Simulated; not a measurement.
# ThSO (PbFCl type): exact exchange against the cheap answer (a further series), part 2 of 2

How far do hybrid functionals move ThSO (PbFCl type) from its cheap description, and at what price?

DFT at several levels, plane waves, PAW. The steps go on from the part before.

### 3 HSE06 form (fraction 0.4)

input.yaml

```yaml
crystal:
  lattice:
    - [3.9575681301, 0.0, 0.0]
    - [0.0, 3.9575681301, 0.0]
    - [0.0, 0.0, 6.7482612978]
  atoms:
    - { symbol: Th, position: [0.5, 0.0, 0.2006606528] }
    - { symbol: Th, position: [0.0, 0.5, 0.7993393472] }
    - { symbol: O, position: [0.0, 0.0, 0.0] }
    - { symbol: O, position: [0.5, 0.5, 0.0] }
    - { symbol: S, position: [0.5, 0.0, 0.6376951371] }
    - { symbol: S, position: [0.0, 0.5, 0.3623048629] }
basis:
  ecutwfc: 420
  ecutrho_ratio: 4
kpoints:
  mp_grid: { grid: [4, 4, 2] }
hamiltonian:
  xc: { preset: hse06, exx: { coeff: 0.4, omega: 0.20787 } }
scf:
  occupations: { method: gaussian, width: 0.05 }
  n_extra_bands: 15
output:
  forces: true
  stress: true
  eigenvalues: true
  populations: true
  hubbard: { sites: [{ species: Th, l: f }] }
  dos: { projected: true, de: 0.02 }
```

Command:

```console
$ dft run input.yaml --threads 8 --pin off --max-ram 12288MiB --backend cpu --events-out ev --progress --plain --runs-dir out
```

What it wrote:

```text
Warning: output.stress: scf.convergence.dr2_threshold = 1e-7 eV (the SCF's general default) is looser than the 6e-10 eV advised for a printed stress (1e-10 eV for each atom of the cell: 6). What an SCF threshold leaves in a stress goes as its square root, and in the free energy as the threshold itself, and one threshold admits the most on a small cell: of the crystals measured, under no hybrid functional and no lock of the moments, on runs that ended without the residual-converged pass, on stresses that held no estimate of that error, the worst erred by over 100 MPa in a component at 1e-7 eV an atom and by under 5 at 1e-10. Set scf.convergence.dr2_threshold to 6e-10 eV or tighter. The threshold is an SCF's pass mark: one that does not reach it within its budget of iterations ends unconverged, or closes short of it on a stop that the run arms, and scf.convergence.dr2_threshold's page says what that costs each kind of run
Warning: output.stress: scf.exx.energy_threshold = 1e-6 eV is looser than the 6e-8 eV advised for a stress under a hybrid functional (1e-8 eV for each atom of the cell: 6). Every SCF of the exchange loop can meet its threshold on dr2 while the loop round them stops early: no threshold on dr2 bounds what that leaves in the stress. Set scf.exx.energy_threshold to 6e-8 eV or tighter. The threshold is the loop's pass mark: a loop that does not reach it within its budget of cycles ends unconverged, and scf.exx.energy_threshold's page has the law
Warning: RAYON_NUM_THREADS=8 ignored (pool sized by the plan → 8); use --threads N
Th: projections on atomic orbitals take those of the free atom [Xe 4f14 5d10] 5f0 6s2 6p6 6d2 7s2, of charge +0.00 (hamiltonian.pseudopotentials.projection_atoms); the dataset's partial waves leave at most 9.8e-5 of an orbital's norm unspanned inside its sphere
scf.n_extra_bands = 15 over 24 filled bands (N_el = 48.0): the run solves 39 bands
Engine: dft, aarch64-unknown-linux-gnu
Pseudopotentials: kind: paw
Pseudopotential: Th, paw, valence charge 12, recommended cutoff 420 eV (normal), Th.paw
Pseudopotential: O, paw, valence charge 6, recommended cutoff 420 eV (normal), O.paw
Pseudopotential: S, paw, valence charge 6, recommended cutoff 420 eV (normal), S.paw
Functional definition: unnamed
  parameter a_1 = 0.4
  parameter omega_1 = 0.20787/angstrom
  exchange = pbe_x + (-a_1)*pbe_x_sr(omega_1) + a_1*exact_x_sr(omega_1)
  correlation = pbe_c
Crystal: 6 atoms, lattice volume = 105.694 Å³
Basis set: ecut = 420 eV, 2079 PW (Γ), exchange–correlation on 54×54×96 points (8 copies of the dense FFT grid, shifted against one another)
Bands: 39, of which v1, the nominal top of the filled ones, is band 24 counted from 1 (23 counted from 0)
Symmetry: 16 space group operations
Space group: P4/nmm (ITA 129), of the structure as read, at distance tolerance 4.7e-5 Å
k-points: 12 of 32
Non-local potential: Th, projectors of the file, l = 0: 3, l = 1: 2, l = 2: 2, l = 3: 3
Non-local potential: O, projectors of the file, l = 0: 2, l = 1: 2, l = 2: 1
Non-local potential: S, projectors of the file, l = 0: 2, l = 1: 2, l = 2: 2
PAW form: soft (Blöchl's): semilocal exchange-correlation on the pseudo side does not see the compensation charge
PAW frozen core: Th, regenerated for the run's functional, and the local potential with it (the file was generated under x = pbe(κ = 0.804, μ = 0.2195149727645171), c = pbe(β = 0.06672455060314922))
PAW frozen core: O, regenerated for the run's functional, and the local potential with it (the file was generated under x = pbe(κ = 0.804, μ = 0.2195149727645171), c = pbe(β = 0.06672455060314922))
PAW frozen core: S, regenerated for the run's functional, and the local potential with it (the file was generated under x = pbe(κ = 0.804, μ = 0.2195149727645171), c = pbe(β = 0.06672455060314922))
PAW one-centre angular grid: Th, 590 points (default); XC on 64 Gauss nodes
PAW one-centre angular grid: O, 110 points (default); XC on 96 Gauss nodes
PAW one-centre angular grid: S, 110 points (default); XC on 64 Gauss nodes
Initial density: superposition of atomic densities (neutral atoms: chi_scale 0, normalization atom), corrected by the library's trained network
Initial wavefunctions: pseudopotential atomic-orbital guess
Functional: x = pbe(κ = 0.804, μ = 0.2195149727645171), c = pbe(β = 0.06672455060314922), warm-up for x = pbe(κ = 0.804, μ = 0.2195149727645171) + 0.4 (exact − pbe) at short range (hse, ω = 0.20787 Å⁻¹), c = pbe(β = 0.06672455060314922)
SCF iter   1: F=—  HF=-29419.535239 eV  |F-HF|=—  |Δ(HF+E_count)|=         —  Δρ=4.75e-3  dr2=8.43e-3  ethr=1.77e-3  ⟨swp⟩=6.9  Hψ=2187  notcnv=0
preconditioner: auto → none  [insulator: Δε(μ)=1.070 eV  Ē_g=12.445 eV  σ=0.050 eV  W_gap=1.00  n_scr=20 (ndim 8)  ℏωp=24.0 eV  f_vac=0.000  D(μ)=0.00/eV (n_scr^D=0)]
SCF iter   2: F=—  HF=-29419.547103 eV  |F-HF|=—  |Δ(HF+E_count)|=   1.19e-2  Δρ=2.44e-3  dr2=1.81e-3  ethr=1.76e-5  ⟨swp⟩=5.2  Hψ=1642  notcnv=0  defer=1
SCF iter   3: F=—  HF=-29419.549788 eV  |F-HF|=—  |Δ(HF+E_count)|=   2.69e-3  Δρ=8.57e-4  dr2=3.34e-4  ethr=3.77e-6  ⟨swp⟩=3.2  Hψ=966  notcnv=0  defer=1
SCF iter   4: F=-29419.550067 eV  HF=-29419.550087 eV  |F-HF|=1.97e-5  |Δ(HF+E_count)|=   2.99e-4  Δρ=1.94e-4  dr2=4.01e-5  ethr=6.96e-7  ⟨swp⟩=3.1  Hψ=969  notcnv=0
SCF 1 stopped early in 4 iterations: F = -29419.550067 eV  dr2 = 4.01e-5
Initial density: handed on by an earlier stage of this run
Initial wavefunctions: those handed on with the density
Functional: x = pbe(κ = 0.804, μ = 0.2195149727645171) + 0.4 (exact − pbe) at short range (hse, ω = 0.20787 Å⁻¹), c = pbe(β = 0.06672455060314922)
Exchange kernel: α = 0.4000, screened, ω = 0.2079 Å⁻¹, Wigner–Seitz truncation, v(0) = 1025.7405 eV·Å³, q-mesh 4×4×2, nearest image of the exchange supercell L = 13.50 Å, pair-density grid 24×24×36, without the augmentation charges, whose exchange is taken in its separable form by FFT convolution over the k-point mesh (sized by the pseudopotential files, 27×27×48 at the most), smooth part of the exact exchange by density-matrix convolution
Frozen-core exchange: fock
SCF iter   1: F=—  HF=-29429.647032 eV  |F-HF|=—  |Δ(HF+E_count)|=         —  Δρ=1.51e-2  dr2=4.63e-1  ethr=8.36e-7  ⟨swp⟩=13.7  Hψ=3452  notcnv=0
preconditioner: auto → none  [insulator: Δε(μ)=2.715 eV  Ē_g=16.877 eV  σ=0.050 eV  W_gap=1.00  n_scr=20 (ndim 8)  ℏωp=24.0 eV  f_vac=0.000  D(μ)=0.00/eV (n_scr^D=0)]
SCF iter   2: F=—  HF=-29429.483379 eV  |F-HF|=—  |Δ(HF+E_count)|=   1.64e-1  Δρ=1.02e-2  dr2=7.16e-2  ethr=8.36e-7  ⟨swp⟩=7.0  Hψ=2364  notcnv=0
SCF iter   3: F=—  HF=-29429.554340 eV  |F-HF|=—  |Δ(HF+E_count)|=   7.10e-2  Δρ=3.94e-3  dr2=1.54e-2  ethr=8.36e-7  ⟨swp⟩=5.6  Hψ=2063  notcnv=0
SCF iter   4: F=—  HF=-29429.548534 eV  |F-HF|=—  |Δ(HF+E_count)|=   5.81e-3  Δρ=1.57e-3  dr2=2.71e-3  ethr=8.36e-7  ⟨swp⟩=4.9  Hψ=1663  notcnv=0
SCF iter   5: F=—  HF=-29429.557715 eV  |F-HF|=—  |Δ(HF+E_count)|=   9.18e-3  Δρ=2.11e-3  dr2=5.08e-3  ethr=8.36e-7  ⟨swp⟩=5.0  Hψ=1775  notcnv=0
SCF iter   6: F=—  HF=-29429.556413 eV  |F-HF|=—  |Δ(HF+E_count)|=   1.30e-3  Δρ=6.68e-4  dr2=8.54e-4  ethr=8.36e-7  ⟨swp⟩=5.3  Hψ=1291  notcnv=0
[... 3 lines left out ...]
SCF iter   9: F=-29429.556443 eV  HF=-29429.556445 eV  |F-HF|=2.20e-6  |Δ(HF+E_count)|=   2.66e-5  Δρ=4.02e-5  dr2=2.87e-6  ethr=2.87e-8  ⟨swp⟩=4.5  Hψ=1073  notcnv=0
SCF 2 stopped early in 9 iterations: F = -29429.556443 eV  dr2 = 2.87e-6
  Residual-converged pass: ⟨swp⟩=4.0  Hψ=1224  notcnv=0  max |occ|·‖R‖ = 6.3e-6 eV (tolerance 6.7e-6 eV)  dr2=2.77e-6  dr2_onsite=1.21e-7  max |Δocc| = 2.0e-290
hybrid outer 1: dexx = +1.108e-1 eV, tail = 2.53e-4 eV
Exchange kernel: α = 0.4000, screened, ω = 0.2079 Å⁻¹, Wigner–Seitz truncation, v(0) = 1025.7405 eV·Å³, q-mesh 4×4×2, nearest image of the exchange supercell L = 13.50 Å, pair-density grid 24×24×36, without the augmentation charges, whose exchange is taken in its separable form by FFT convolution over the k-point mesh (sized by the pseudopotential files, 27×27×48 at the most), smooth part of the exact exchange by density-matrix convolution
Frozen-core exchange: fock
SCF iter   1: F=—  HF=-29429.553445 eV  |F-HF|=—  |Δ(HF+E_count)|=         —  Δρ=1.01e-4  dr2=2.16e-5  ethr=2.63e-6  ⟨swp⟩=7.1  Hψ=1481  notcnv=0
preconditioner: auto → none  [insulator: Δε(μ)=2.555 eV  Ē_g=16.387 eV  σ=0.050 eV  W_gap=1.00  n_scr=20 (ndim 8)  ℏωp=24.0 eV  f_vac=0.000  D(μ)=0.00/eV (n_scr^D=0)]
SCF iter   2: F=—  HF=-29429.553441 eV  |F-HF|=—  |Δ(HF+E_count)|=   3.53e-6  Δρ=4.05e-5  dr2=2.62e-6  ethr=3.46e-8  ⟨swp⟩=3.8  Hψ=1057  notcnv=0
SCF iter   3: F=—  HF=-29429.553453 eV  |F-HF|=—  |Δ(HF+E_count)|=   1.12e-5  Δρ=1.93e-5  dr2=6.98e-7  ethr=1.40e-9  ⟨swp⟩=5.9  Hψ=1843  notcnv=0
SCF iter   4: F=—  HF=-29429.553452 eV  |F-HF|=—  |Δ(HF+E_count)|=   2.23e-7  Δρ=4.13e-6  dr2=4.91e-8  ethr=1.23e-9  ⟨swp⟩=3.8  Hψ=925  notcnv=0
SCF iter   5: F=—  HF=-29429.553453 eV  |F-HF|=—  |Δ(HF+E_count)|=   3.55e-7  Δρ=5.02e-6  dr2=3.04e-8  ethr=1.83e-11  ⟨swp⟩=9.5  Hψ=2213  notcnv=0  defer=6
SCF iter   6: F=—  HF=-29429.553453 eV  |F-HF|=—  |Δ(HF+E_count)|=   1.11e-8  Δρ=2.71e-7  dr2=2.93e-9  ethr=1.83e-11  ⟨swp⟩=4.1  Hψ=1055  notcnv=0
SCF iter   7: F=-29429.553453 eV  HF=-29429.553453 eV  |F-HF|=1.78e-9  |Δ(HF+E_count)|=   1.80e-8  Δρ=1.30e-6  dr2=2.28e-9  ethr=1.00e-12  ⟨swp⟩=5.6  Hψ=1469  notcnv=0
SCF 3 converged in 7 iterations: F = -29429.553453 eV  dr2 = 2.28e-9
  Residual-converged pass: ⟨swp⟩=3.0  Hψ=825  notcnv=0  max |occ|·‖R‖ = 7.5e-7 eV (tolerance 7.7e-7 eV)  dr2=2.28e-9  dr2_onsite=8.80e-11  max |Δocc| = 3.6e-293
hybrid outer 2: dexx = +1.427e-5 eV, tail = 1.37e-7 eV, Δε = 6.27e-3 eV (about 1.54e-4 eV left of the loop's levels), ΔF = 3.97e-4 eV/Å (tail 1.31e-4)
Exchange kernel: α = 0.4000, screened, ω = 0.2079 Å⁻¹, Wigner–Seitz truncation, v(0) = 1025.7405 eV·Å³, q-mesh 4×4×2, nearest image of the exchange supercell L = 13.50 Å, pair-density grid 24×24×36, without the augmentation charges, whose exchange is taken in its separable form by FFT convolution over the k-point mesh (sized by the pseudopotential files, 27×27×48 at the most), smooth part of the exact exchange by density-matrix convolution
Frozen-core exchange: fock
SCF iter   1: F=—  HF=-29429.553453 eV  |F-HF|=—  |Δ(HF+E_count)|=         —  Δρ=5.23e-6  dr2=1.94e-8  ethr=1.43e-9  ⟨swp⟩=9.9  Hψ=1808  notcnv=0
preconditioner: auto → none  [insulator: Δε(μ)=2.557 eV  Ē_g=16.388 eV  σ=0.050 eV  W_gap=1.00  n_scr=20 (ndim 8)  ℏωp=24.0 eV  f_vac=0.000  D(μ)=0.00/eV (n_scr^D=0)]
SCF iter   2: F=-29429.553453 eV  HF=-29429.553453 eV  |F-HF|=5.46e-11  |Δ(HF+E_count)|=   3.49e-9  Δρ=7.98e-7  dr2=1.23e-9  ethr=2.92e-11  ⟨swp⟩=3.9  Hψ=962  notcnv=0
SCF 4 converged in 2 iterations: F = -29429.553453 eV  dr2 = 1.23e-9
  Residual-converged pass: ⟨swp⟩=3.3  Hψ=1035  notcnv=0  max |occ|·‖R‖ = 1.0e-6 eV (tolerance 1.1e-6 eV)  dr2=1.22e-9  dr2_onsite=8.53e-11  max |Δocc| = 7.6e-295
hybrid outer 3: dexx = +4.277e-9 eV, tail = 2.72e-9 eV, Δε = 1.64e-4 eV (about 2.74e-5 eV left of the loop's levels), ΔF = 2.16e-5 eV/Å (tail 7.72e-5)
hybrid SCF converged: 3 outer / 18 inner (+4 warm-up), last move |dexx| = 4.28e-9 eV, tail = 2.72e-9 eV
Stability not checked: this state was not tested for a lower state beside it, because the functional holds exact exchange (a hybrid, or Hartree-Fock), whose exchange loop this test does not read (fock_operator; see scf.lower_state_search)
Free energy (F): -29429.553453 eV
Frozen-core exchange: fock
Harris-Foulkes:  -29429.553453 eV  (|F-HF|=5.46e-11)
Internal energy: -29429.553453 eV  (E = F + TS)
E sigma→0 (E₀):  -29429.553453 eV
Fermi energy:    12.749862 eV
--- Per-component energies (eV) ---
  E_band       = -57.384619
  E_kinetic    = 1024.280711
  E_local      = -1706.042608  (includes V_loc(G=0)·N_el)
  E_nonlocal   = 454.606771
  E_hartree    = 591.080454
  E_xc         = -756.951082
  E_vxc        = -495.401759  (∫ρ·V_xc dr)
  E_exx        = -173.718658  (= α·E_x^exact, valence–valence)
  E_paw        = -25815.463340  (= ΣΔE_a)
  E_vpaw       = -169.556419  (= ΣTr[D̂ρ^β])
  E_aug_tail   = 0.004812  (compensation charges beyond the density's cutoff)
  E_ewald      = -3046.150028
  E_core_change = -1.200492  (= ΣΔE_core)
  E_smearing   = -0.000000  (= −TS)
  E_closure    = 0.000008  (closes the sum)
  Σ components = -29429.553453   (vs F -29429.553453, Δ=3.64e-12)
--- Forces (eV/Å), atoms counted from 1 ---
  atom   1  Th     0.00000000     0.00000000    -0.34973239
  atom   2  Th     0.00000000     0.00000000     0.34973239
  atom   3  O     -0.00000000     0.00000000    -0.00000000
  atom   4  O     -0.00000000     0.00000000    -0.00000000
  atom   5  S     -0.00000000     0.00000000     0.03109783
  atom   6  S     -0.00000000     0.00000000    -0.03109783
  max |Σ_I F_I| component: 4.16e-17 eV/Å
--- Stress (GPa, compression-positive) ---
       -1.700155       0.000000       0.000000
        0.000000      -1.700155       0.000000
        0.000000       0.000000      -1.597308
  P = ⅓ Tr σ = -1.6659 GPa (-16.659 kbar)
--- Band table (eV; the first three rows and the last of 12) ---
  k-point 0: bands = ["-30.7801", "-30.6700", "-11.4799", "-9.5638", "-7.0309", "-7.0309", "-6.5991", "-6.5114", "-6.5114", "-5.6927", "-1.6113", "-1.5549", "5.7271", "5.7664", "5.8438", "5.8438", "7.5629", "7.5629", "8.0289", "9.3387", "9.3387", "11.3656", "11.4712", "11.4712", "14.0279", "16.0821", "16.7745", "16.8240", "17.3074", "17.4611", "17.4611", "17.4743", "17.8533", "18.0816", "18.0816", "18.1899", "18.3428", "18.7981", "18.7981"]
  k-point 1: bands = ["-30.7762", "-30.6741", "-11.4557", "-9.5637", "-7.0910", "-7.0026", "-7.0026", "-6.5444", "-6.5444", "-4.9533", "-2.0614", "-1.3276", "5.2564", "5.7128", "5.9533", "5.9533", "7.2868", "7.2868", "9.1370", "9.9320", "9.9320", "10.0692", "10.9714", "10.9714", "14.9750", "14.9808", "16.9786", "17.0095", "17.3419", "17.4750", "17.4750", "17.5630", "17.6381", "18.2926", "18.2926", "18.4060", "18.5347", "18.5347", "18.8447"]
  k-point 2: bands = ["-30.7450", "-30.6668", "-11.4525", "-10.3592", "-7.1937", "-6.9027", "-6.6489", "-6.5393", "-6.5291", "-5.0392", "-1.6650", "-1.1712", "5.5934", "6.0121", "6.0463", "6.1753", "7.0910", "7.7814", "8.6602", "9.0445", "9.1110", "9.8756", "10.4879", "10.8400", "15.5155", "16.3048", "16.9121", "17.2565", "17.4878", "17.5299", "17.5354", "17.9098", "17.9960", "18.1104", "18.2793", "18.5110", "18.5291", "18.7458", "18.8591"]
  k-point 11: bands = ["-30.6493", "-30.6493", "-11.4856", "-11.4856", "-7.2625", "-7.2625", "-7.0971", "-7.0971", "-4.8530", "-4.8530", "-1.6334", "-1.6334", "5.2491", "5.2491", "7.1614", "7.1614", "7.7645", "7.7645", "8.1161", "8.1161", "10.1172", "10.1172", "10.3674", "10.3674", "17.3475", "17.3475", "17.3684", "17.3684", "17.5824", "17.5824", "18.0803", "18.0803", "18.3877", "18.3877", "18.5985", "18.5985", "18.8120", "18.8120", "19.5790"]
--- Löwdin populations: 6 sites ---
  site symbol       q [e]
     0     Th     10.9336
     1     Th     10.9336
     2      O      6.5882
     3      O      6.5882
     4      S      6.3942
     5      S      6.3942
  spilling = 0.003499 (of n_electrons = 48.000000)
--- Occupation matrices: 2 shells (Löwdin-built; ε = 2.00e-2, provisional) ---
  Th0 f_5F: site group C4v (4mm)
  Th0 f_5F -      Tr n = 0.2664  λ = 0.023 0.023 0.035 0.035 0.042 0.052 0.054  [7× z3 0.14 E(0.57)]
  Th1 f_5F: site group C4v (4mm)
  Th1 f_5F -      Tr n = 0.2664  λ = 0.023 0.023 0.035 0.035 0.042 0.052 0.054  [7× z3 0.14 E(0.57)]
  Tr n, λ and their labels are of the run-group-symmetrised matrices; stabiliser: 32 of 32 elements of G0×{1,Θ} (closed), max defect 1.5e-16 at τ = 4.2e-3
```

It took 14 s on 8 threads of Arm Neoverse V1, shared host; peak memory 1.6 GiB.

This gives: volume 17.616 Å³/atom, pressure -1.67 GPa, mesh gap 2.56 eV.

The density of states, summed over windows 1 eV wide (valence-band top at zero):

| from | to | total | Th 5f | O 2p | S 3p | Th 6d |
| --- | --- | --- | --- | --- | --- | --- |
| -7 | -6 | 0.50 | 0.01 | 0.25 | 0.08 | 0.11 |
| -6 | -5 | 6.06 | 0.17 | 3.82 | 0.43 | 1.15 |
| -5 | -4 | 3.72 | 0.15 | 2.35 | 0.48 | 0.51 |
| -4 | -3 | 3.70 | 0.16 | 1.73 | 1.25 | 0.32 |
| -3 | -2 | 3.19 | 0.14 | 0.54 | 2.04 | 0.28 |
| -2 | -1 | 5.21 | 0.24 | 0.48 | 3.74 | 0.52 |
| -1 | 0 | 1.62 | 0.07 | 0.17 | 1.21 | 0.10 |
| 0 | 1 | 0.00 | 0.00 | 0.00 | 0.00 | 0.00 |
| 1 | 2 | 0.00 | 0.00 | 0.00 | 0.00 | 0.00 |
| 2 | 3 | 0.01 | 0.00 | 0.00 | 0.00 | 0.00 |
| 3 | 4 | 0.19 | 0.06 | 0.00 | 0.00 | 0.10 |
| 4 | 5 | 1.34 | 0.56 | 0.03 | 0.03 | 0.57 |
| 5 | 6 | 7.22 | 3.84 | 0.11 | 0.11 | 2.41 |

### 4 The sweep

This closing draws on all 2 parts.

| level | exact exchange | gap on the mesh (eV) | change of gap (eV) | pressure (GPa) | wall time | CPU time |
| --- | --- | --- | --- | --- | --- | --- |
| PBE (earlier series) | 0.00 | 1.07 | 0 | 2.3 | 0.88 s | 4.8 s |
| HSE06 form (fraction 0.2) | 0.20 | 1.79 | +0.72 | 0.2 | 12 s | 72 s |
| HSE06 form (fraction 0.4) | 0.40 | 2.56 | +1.49 | -1.7 | 14 s | 88 s |

Changes count from PBE. Times are on 8 threads of Arm Neoverse V1, shared host; the hybrid runs also made densities of states.

Against 1.07 eV at PBE, the runs with exact exchange give 1.79 (HSE06 form (fraction 0.2)) to 2.56 eV (HSE06 form (fraction 0.4)). The pressure spans -1.7 to 2.3 GPa, negative where a level wants a smaller cell on this coarse mesh, whose own error is in all of them. The median run with exact exchange took 17 times the CPU time of the cheap one. Gaps are over this coarse mesh alone, and total energies of different levels can't be compared. Spin–orbit coupling is left out, though the cell holds Th; in elements this heavy it can shift levels and gaps by tenths of an eV. The program warned that the SCF threshold is loose for the stress of this hybrid run.
